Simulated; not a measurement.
An input:

```yaml
crystal:
  lattice:
    - [4.6609638098, 0.0, 0.0]
    - [0.0, 4.6609638098, 0.0]
    - [0.0, 0.0, 4.6609638098]
  atoms:
    - { symbol: Hg, position: [0.0, 0.0, 0.0] }
hamiltonian:
  xc: rpbe
  pseudopotentials:
    kind: paw
    paw:
      Hg: "pseudopotentials/Hg.paw"
basis:
  ecutwfc: 420
  fft_grid_basis: typed
kpoints:
  mp_grid: { grid: [7, 7, 7], shift: [0, 0, 0] }
magnetization:
  spin_polarized: false
scf:
  occupations: { method: fermi_dirac, width: 0.1 }
  lower_state_search: "off"
output:
  stress: true
```

Output

```
Engine: dft, aarch64-unknown-linux-gnu
Pseudopotentials: kind: paw
Pseudopotential: Hg, paw, valence charge 20, recommended cutoff 420 eV (normal) 
Functional definition: RPBE
  parameter kappa = 0.804
  parameter beta = 0.06672455060314922
  exchange = rpbe_x(kappa = kappa, mu = beta*pi^2/3)
  correlation = pbe_c(beta = beta)
Crystal: 1 atoms, lattice volume = 101.257 Å³
Basis set: ecut = 420 eV, 1935 PW (Γ)
Bands: 14, of which v1, the nominal top of the filled ones, is band 10 counted from 1 (9 counted from 0)
Symmetry: 48 space group operations
Space group: Pm-3m (ITA 221), of the structure as read, at distance tolerance 4.7e-5 Å
k-points: 20 of 343
Non-local potential: Hg, projectors of the file, l = 0: 3, l = 1: 2, l = 2: 2, l = 3: 1
PAW form: soft (Blöchl's): semilocal exchange-correlation on the pseudo side does not see the compensation charge
PAW frozen core: Hg, regenerated for the run's functional, and the local potential with it (the file was generated under x = pbe(κ = 0.804, μ = 0.2195149727645171), c = pbe(β = 0.06672455060314922))
PAW one-centre angular grid: Hg, 590 points (default); XC on 64 Gauss nodes
Initial density: superposition of atomic densities (neutral atoms: chi_scale 0, normalization atom), corrected by the library's trained network
Initial wavefunctions: pseudopotential atomic-orbital guess
Functional: x = rpbe, c = pbe(β = 0.06672455060314922)
SCF iter   1: F=—  HF=-13828.312730 eV  |F-HF|=—  |Δ(HF+E_count)|=         —  Δρ=1.33e-3  dr2=3.42e-3  ethr=1.77e-3  ⟨swp⟩=4.3  Hψ=1415  notcnv=0
SCF iter   2: F=—  HF=-13828.311968 eV  |F-HF|=—  |Δ(HF+E_count)|=   7.62e-4  Δρ=4.39e-4  dr2=3.98e-4  ethr=1.71e-5  ⟨swp⟩=2.1  Hψ=618  notcnv=0
SCF iter   3: F=—  HF=-13828.311874 eV  |F-HF|=—  |Δ(HF+E_count)|=   9.37e-5  Δρ=1.89e-4  dr2=6.75e-5  ethr=1.99e-6  ⟨swp⟩=3.0  Hψ=400  notcnv=0
SCF iter   4: F=—  HF=-13828.311869 eV  |F-HF|=—  |Δ(HF+E_count)|=   5.50e-6  Δρ=4.03e-5  dr2=1.89e-6  ethr=3.37e-7  ⟨swp⟩=2.0  Hψ=394  notcnv=0
iter 5 did not close the SCF: its close was put off for the readings that it lacked (scf_convergence_deferred on its scf_iter line)
SCF iter   5: F=-13828.311864 eV  HF=-13828.311865 eV  |F-HF|=2.69e-7  |Δ(HF+E_count)|=   4.02e-6  Δρ=6.56e-6  dr2=2.90e-8  ethr=9.46e-9  ⟨swp⟩=2.0  Hψ=400  notcnv=0
SCF iter   6: F=-13828.311864 eV  HF=-13828.311864 eV  |F-HF|=6.01e-9  |Δ(HF+E_count)|=   2.09e-7  Δρ=8.69e-7  dr2=7.21e-10  ethr=1.45e-10  ⟨swp⟩=2.6  Hψ=1039  notcnv=0
SCF 1 converged in 6 iterations: F = -13828.311864 eV  dr2 = 7.21e-10
SCF converged after 6 iterations
Free energy (F): -13828.311864 eV
Harris-Foulkes:  -13828.311864 eV  (|F-HF|=6.01e-9)
Internal energy: -13828.311864 eV  (E = F + TS)
E sigma→0 (E₀):  -13828.311864 eV
Fermi energy:    0.171603 eV
--- Per-component energies (eV) ---
  E_band       = -657.553090
  E_kinetic    = 605.833172
  E_local      = -4514.848695  (includes V_loc(G=0)·N_el)
  E_nonlocal   = 72.305895
  E_hartree    = 1943.159298
  E_xc         = -220.542658
  E_vxc        = -261.213608  (∫ρ·V_xc dr)
  E_paw        = -9961.045287  (= ΣΔE_a)
  E_vpaw       = -445.951330  (= ΣTr[D̂ρ^β])
  E_aug_tail   = 0.000948  (compensation charges beyond the density's cutoff)
  E_ewald      = -1753.117144
  E_core_change = -0.057394  (= ΣΔE_core)
  E_smearing   = -0.000000  (= −TS)
  E_closure    = 0.000000  (closes the sum)
  Σ components = -13828.311864   (vs F -13828.311864, Δ=0.00e0)
--- Stress (GPa, compression-positive) ---
        0.053727      -0.000000       0.000000
        0.000000       0.053727       0.000000
        0.000000       0.000000       0.053727
  P = ⅓ Tr σ = 0.0537 GPa (0.537 kbar)
```

Timing: the RPBE equation of state behind this took 1.3 s of wall time on 2 threads (processor not recorded). The program was a development build.
